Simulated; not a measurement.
Crystal: CoP.

```
Co P
1.0
     2.73911    0.00000    0.00000
     0.00000    2.73911    0.00000
     0.00000    0.00000    2.96042
Co P
1 1
Direct
  0.00000 0.00000 0.00000
  0.50000 0.50000 0.50000
```

The cell was built by a generator and needn't be a form met in nature.

Base run:

| Item | Value |
| --- | --- |
| Program | unnamed code |
| Functional | PBE |
| Potentials or basis | built-in PAW |
| Cutoff | 420 eV (not typed: the program's choice for these potentials) |
| k mesh | 8 × 8 × 8 |
| Occupations | fermi-dirac, width 0.05 eV |
| Spin | collinear spin, ferromagnetic start |
| Starting moments | [2.5, 0.0] μB |
| Fixed moment | 2.5 μB |

Its results: pressure 22.0 GPa; site moments Co +1.96; P +0.37 μB.

After a change of settings the same cell gave: pressure 30.7 GPa; site moments Co +2.23; P +0.50 μB. Which change was it?
A. fixed moment from 2.5 μB to 1.5 μB; moments at the start from [2.5, 0.0] to [1.5, 0.0]
B. fixed moment from 2.5 μB to 0.5 μB; moments at the start from [2.5, 0.0] to [0.5, 0.0]
C. fixed moment from 2.5 μB to 4 μB; moments at the start from [2.5, 0.0] to [4.0, 0.0]
D. fixed moment from 2.5 μB to 3 μB; moments at the start from [2.5, 0.0] to [3.0, 0.0]

D.

Caveats: the total moment is fixed, so each spin has its own Fermi level; a cell with one magnetic atom can't hold antiferromagnetic order, which such compounds often take; the thresholds are loose for stress; the pressure on the cell as given is tens of GPa (some runs).

Run times: 7 timed runs behind this (PBE single point; inputs of 2 atoms) needed 1.8 to 2.2 s of wall time each (median 1.9 s), on 2 threads of Arm Neoverse V2. Launch command: `dft run input.yaml --threads 2 --pin off --max-ram 5632MiB --backend cpu --events-out ev --progress --plain --runs-dir out`. The hosts were shared with other jobs. The program was a development build.
